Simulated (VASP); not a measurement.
CF4, in a box:

```
C F
1.0
    12.54301    0.00000    0.00000
     0.00000   13.04301    0.00000
     0.00000    0.00000   13.54301
C F
1 4
Direct
  0.50000 0.50383 0.50000
  0.41086 0.46978 0.45567
  0.48034 0.52030 0.59630
  0.57752 0.43330 0.49064
  0.53129 0.59195 0.45739
```

Base run:

| Quantity | Value |
| --- | --- |
| Program | VASP 6.6.1 |
| Functional | optB86b-vdW |
| Potentials or basis | VASP PAW PBE potentials, release 64 (C, F) |
| Cutoff | 400 eV |
| k mesh | 1 × 1 × 1 |
| Occupations | gaussian, width 0.01 eV |
| Spin | no spin polarisation |

Its results: gap between the frontier levels 9.65 eV; largest force 0.090 eV/Å.

Problem. After a change of settings the same cell gave: gap between the frontier levels 9.98 eV; largest force 0.399 eV/Å. Which change was it?
A. functional from optB86b-vdW to RPBE
B. functional from optB86b-vdW to RPBE; dispersion from none to D3(BJ)
C. functional from optB86b-vdW to rev-vdW-DF2
D. functional from optB86b-vdW to PBEsol

Solution. D.

Caveats: the PAW data sets were made with another functional, which shifts forces and pressure a little.

Not every run made on this cell is shown here.

Run times: 10 timed runs behind this (inputs of 5 atoms) took 13 s to 5.6 min of wall time each (median 21 s), on 4 MPI ranks of Intel Xeon 6975P-C (Granite Rapids). Among them: PBE+D3 single point, 16 s; PBEsol single point, 19 s; RPBE+D3(BJ) single point, 23 s; optB86b-vdW single point, 5.6 min. This isn't a like-for-like benchmark. The hosts were shared, so the times are rough.
